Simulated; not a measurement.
## antiNiAs-structured YSb

Method: PBE, scalar-relativistic; no spin polarisation; PAW, 420 eV, Γ-centred 8×8×6 mesh, 0.05 eV Gaussian smearing. The datasets are the program's generated set soft_2.

```yaml
crystal:
  lattice:
    - [4.43274, 0.00000, 0.00000]
    - [-2.21637, 3.83887, 0.00000]
    - [0.00000, 0.00000, 6.99880]
  atoms:
    - { symbol: Y, position: [0.33333, 0.66667, 0.25000] }
    - { symbol: Y, position: [0.66667, 0.33333, 0.75000] }
    - { symbol: Sb, position: [0.00000, 0.00000, 0.00000] }
    - { symbol: Sb, position: [0.00000, 0.00000, 0.50000] }
```

The start was a prototype's sites filled with these elements. The Crystallography Open Database lists the compound in space group Fm-3m (rock salt), so this is a trial structure.

The geometry was relaxed with PBE and stays fixed; the gap of the first row includes a band path, the others are on their meshes. A negative pressure means that the level wants a smaller cell.

```
 level         k-mesh  gap (eV)  P (GPa)  rough cost (core-min)
   PBE          8×8×6     metal      0.0                      –
r²SCAN  8×8×6, 500 eV     metal      0.0                    0.4
 HSE06          6×6×4     metal     -0.7                    2.7
   LDA          8×8×6     metal     -4.2                   0.17
```

Q: Give the gap and the pressure for PBE with spin–orbit coupling (8×8×6).

A: Gap zero (metallic), pressure 0.0 GPa; cost about 80 core-seconds.

Q: Give the gap and the pressure for PBEsol (8×8×6).

A: Gap zero (metallic), pressure -2.5 GPa; cost of the order of 10 core-seconds.

**Reading the ladder.**

To first order a pressure P at this geometry moves the equilibrium volume by ΔV/V ≈ P/B0, with B0 = 53 GPa from PBE's equation of state: PBEsol −2.55/53.0 = −4.8 %, about 28.3 Å³/atom; LDA −4.22/53.0 = −8.0 %, about 27.4 Å³/atom; HSE06 −0.74/53.0 = −1.4 %, about 29.4 Å³/atom (from 29.77). These are estimates, not relaxations, and those over 6 % overshoot where the cell shrinks, since it stiffens.

The pressures rise from LDA over PBEsol to PBE. The gradient terms favour an uneven density and so weaken the binding; PBEsol's are smaller than PBE's, and LDA has none.

The hybrid's mesh is coarser. The hybrid's pressure is less tightly converged. Pressures are a third of the stress tensor's trace; costs are rough, on shared cores (Arm Neoverse V2).
